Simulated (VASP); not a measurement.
# MgS: G0W0 on PBE, by tags set and frequency points

MgS, Fm-3m (no. 225), 2 atoms in the cell. PBE, GW; PAW potentials S_GW, Mg_GW (PBE set).

| Tags set | Frequency points | Quasiparticle gap on the mesh (eV) | Gap of the starting point on the mesh (eV) | Quasiparticle gap at the zone centre (eV) | Starting gap at the zone centre (eV) | Correction of the gap between the band edges on the mesh (eV) | Time (s) |
|---|---|---|---|---|---|---|---|
| NOMEGA = 48, OMEGAMAX left out | 48 | 4.30 | 2.75 | 5.20 | 3.70 | 1.54 | 30 |
| NOMEGA = 48, OMEGAMAX = 30 | 48 | 4.32 | 2.75 | 5.23 | 3.70 | 1.57 | 30 |
| NOMEGA = 96, OMEGAMAX left out | 96 | 4.29 | 2.75 | 5.20 | 3.70 | 1.54 | 31 |
| NOMEGA = 96, OMEGAMAX = 30 | 96 | 4.29 | 2.75 | 5.19 | 3.70 | 1.54 | 32 |
| NOMEGA = 96, OMEGAMAX = 20 | 96 | 4.29 | 2.75 | 5.20 | 3.70 | 1.54 | 39 |
| NOMEGA = 96, OMEGAMAX = 60 | 96 | 4.31 | 2.75 | 5.22 | 3.70 | 1.56 | 44 |
| NOMEGA = 200, OMEGAMAX left out | 200 | 4.32 | 2.75 | 5.22 | 3.70 | 1.57 | 36 |
| NOMEGA = 200, OMEGAMAX = 30 | 200 | 4.29 | 2.75 | 5.20 | 3.70 | 1.54 | 38 |

Limits: the gaps are those between levels on the mesh, so a band edge that lies off it isn't seen.

## Input of the first row

INCAR.step1:
```
  PREC = Accurate
  ENCUT = 300
  ISMEAR = 0
  SIGMA = 0.05
  LASPH = True
  LREAL = False
  GGA = PE
  ALGO = Normal
  EDIFF = 1E-8
  NELM = 150
  LWAVE = True
  LCHARG = False
  KPAR = 4
```

INCAR.step2, as INCAR.step1 but for:
```
- ALGO = Normal
- NELM = 150
+ ALGO = Exact
+ NELM = 1
+ ISTART = 1
+ NBANDS = 164
+ LOPTICS = True
```

INCAR.step3:
```
  PREC = Accurate
  ENCUT = 300
  ISMEAR = 0
  SIGMA = 0.05
  LASPH = True
  LREAL = False
  GGA = PE
  ALGO = EVGW0
  NBANDS = 164
  NBANDSGW = 8
  ENCUTGW = 160
  NOMEGA = 48
  PRECFOCK = Fast
  ISTART = 1
  LWAVE = False
  LCHARG = False
  NELMGW = 1
  KPAR = 4
```

KPOINTS:
```
k-points
0
Gamma
  4 4 4
```

POSCAR:
```
MgS
1.0
    0.0000000000      2.6016500000      2.6016500000
    2.6016500000      0.0000000000      2.6016500000
    2.6016500000      2.6016500000      0.0000000000
S Mg
1 1
Direct
    0.5000000000      0.5000000000      0.5000000000
    0.0000000000      0.0000000000      0.0000000000
```

Commands (each step's output is kept before the next begins):
```
cat potpaw_PBE.64/S_GW/POTCAR potpaw_PBE.64/Mg_GW/POTCAR > POTCAR
cp INCAR.step1 INCAR
mpirun -np 4 vasp_std > vasp.out
cp INCAR.step2 INCAR
mpirun -np 4 vasp_std > vasp.out
cp INCAR.step3 INCAR
mpirun -np 4 vasp_std > vasp.out
```

Changes of the last row against the first:
```
(step 3)
- NOMEGA = 48
+ NOMEGA = 200
+ OMEGAMAX = 30
```

VASP 6.6.1 took 30 s on 4 cores (AMD EPYC 7R43 (Zen 3)), a shared host.
